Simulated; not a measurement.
The cell is an ordered 8-atom cell of AlB3P4 on the zincblende lattice (P-4m2); cell and atoms were relaxed with r2SCAN. It is tetragonal, P-4m2 (No. 115); a = 3.338 Å, c = 9.801 Å in the conventional setting, 13.65 Å³ an atom. B is surrounded by 4 P at 2.00–2.01 Å; P is surrounded by 4 B at 2.01 Å; B is surrounded by 4 P at 2.01 Å; P is surrounded by 2 B at 2.00 Å and 2 Al at 2.29 Å; Al is surrounded by 4 P at 2.29 Å.

```cif
data_structure
_symmetry_space_group_name_H-M 'P 1'
_symmetry_Int_Tables_number 1
_cell_length_a 3.3380
_cell_length_b 3.3380
_cell_length_c 9.8006
_cell_angle_alpha 90.000
_cell_angle_beta 90.000
_cell_angle_gamma 90.000
_cell_volume 109.20
loop_
_atom_site_label
_atom_site_type_symbol
_atom_site_fract_x
_atom_site_fract_y
_atom_site_fract_z
_atom_site_occupancy
B1 B 0.00000 0.00000 0.77231 1
P1 P 0.00000 0.50000 0.88619 1
B2 B 0.50000 0.50000 0.00000 1
P2 P 0.50000 0.00000 0.11381 1
B3 B 0.00000 0.00000 0.22769 1
P3 P 0.00000 0.50000 0.34002 1
Al1 Al 0.50000 0.50000 0.50000 1
P4 P 0.50000 0.00000 0.65998 1
```

The questions ask for values computed with a PAW code on this geometry. No spin polarisation and no zero-point or thermal motion; the cell was built from a prototype and may be hypothetical.

(1) Is there a gap with r2SCAN, and of what kind?

(2) What does HSE06 give for the gap (4×4×2 mesh)?

(3) Estimate the gap with PBE0 on 4×4×2.

(4) Roughly how does the cost of the PBE0 run (4×4×2) compare with r2SCAN's (8×8×4)?

(5) What are ε∞ and the Born charges with r2SCAN?

Answers

(1) The r2SCAN gap is indirect, 0.70 eV (Γ to M–Γ (0.15 of the way from M)), below the direct gap of 0.79 eV at Γ. A second conduction valley, at Z, lies only 14 meV higher, so their order isn't settled.

(2) HSE06 gives an indirect gap of 1.19 eV, from Γ to M–Γ (0.15 of the way from M); the least direct gap is 1.37 eV at Γ–Z (0.10 of the way from Γ). The gap differs by +0.49 eV from r2SCAN's.

(3) PBE0 gives an indirect gap of 1.88 eV, from Γ to M–Γ (0.15 of the way from M); the least direct gap is 2.08 eV at Γ–Z (0.10 of the way from Γ). The gap differs by +1.18 eV from r2SCAN's.

(4) About 6 times as much (5 core-minutes against 60 core-seconds, on 4 threads of Intel(R) Xeon(R) Processor @ 2.50GHz (Skylake/Cascade Lake) (shared host)).

(5) The electronic dielectric tensor ε∞ is 9.11 along x and y, 9.20 along z. Born charges, averaged over directions: B -0.18 to +0.27, P -1.23 to +0.08, Al +1.94 e.

Where an edge lies off the special points, it is a point of the mesh or the k point where a search put PBE's edge or least direct gap, reused for the other functionals, whose own edges may lie a little apart.

The meshes of the hybrids are coarse, so their gaps aren't converged to the digits shown.

PBE's own run along the path (0.51 eV) came before the search for the edges and missed one, so it isn't listed.
